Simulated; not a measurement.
Computed with DFT PBE, scalar-relativistic, plane waves, PAW. Cutoff 420 eV, Γ-centred meshes of about 0.25 Å⁻¹ or finer for metals and 0.3 Å⁻¹ for insulators (2π included), Gaussian smearing. No spin polarisation.

All energies are static (0 K, no zero-point motion).

Compare these two cells of Cu₃SbP₄, each relaxed at this level.

A.

```xyz
8
Lattice="3.8505 0.0000 0.0000 -1.9252 3.3346 0.0000 0.0000 0.0000 12.4573" Properties=species:S:1:pos:R:3 pbc="T T T"
Cu    0.0000    0.0000    2.5534
Cu    0.0000    2.2231    0.7782
Cu    0.0000    2.2231    5.5815
Sb    0.0000    0.0000    9.2502
P     0.0000    0.0000    0.2508
P     0.0000    0.0000    4.9450
P     0.0000    2.2231    7.8448
P     0.0000    2.2231    3.1783
```

B.

```xyz
8
Lattice="5.3799 0.0000 0.0000 0.0000 5.3799 0.0000 0.0000 0.0000 5.3799" Properties=species:S:1:pos:R:3 pbc="T T T"
Cu    2.6899    2.6899    0.0000
Cu    2.6899    0.0000    2.6899
Cu    0.0000    2.6899    2.6899
Sb    0.0000    0.0000    0.0000
P     1.4609    1.4609    1.4609
P     1.4609    3.9190    3.9190
P     3.9190    1.4609    3.9190
P     3.9190    3.9190    1.4609
```

Question: Which would you expect to be lower, and how large is the difference?

Answer: B is lower, by 64 meV/atom. A has space group P3m1 (No. 156), 20.0 Å³/atom and no gap on its mesh; B has space group P-43m (No. 215), 19.5 Å³/atom and no gap. Counting P atoms around Cu and Sb (those within 1.25 times the shortest such distance or 1.15 times the sum of covalent radii; a slash parts the counts of unlike sites), A has Cu 4/5, Sb 3 and B has Cu 4, Sb 4. Even the lower one lies +0.10 eV/atom against the reference forms of the elements (uncorrected), so neither is stable at this level. Both come from trial cells of a structure search.

Weakly bound directions are ill-defined at this level, which has no dispersion term (P3m1), and this can change margins and order among such cells. These runs have no spin–orbit coupling, which can matter for Sb. With atoms moved at random, B came back. A had no clear such test and can be a saddle point.

Wall-clock times, where recorded: PBE phonon run, 3.9 min on 3 threads; PBE cell relaxation (2 runs, 8 atoms), 94 s to 9.4 min each on one thread. They ran on Arm Neoverse V1. Launch command of the longest: `dft run input.yaml --threads 1 --pin off --max-ram 2560MiB --backend cpu --events-out ev --progress --plain --runs-dir out`. This isn't a like-for-like benchmark. The hosts were shared, and the program was a development build.
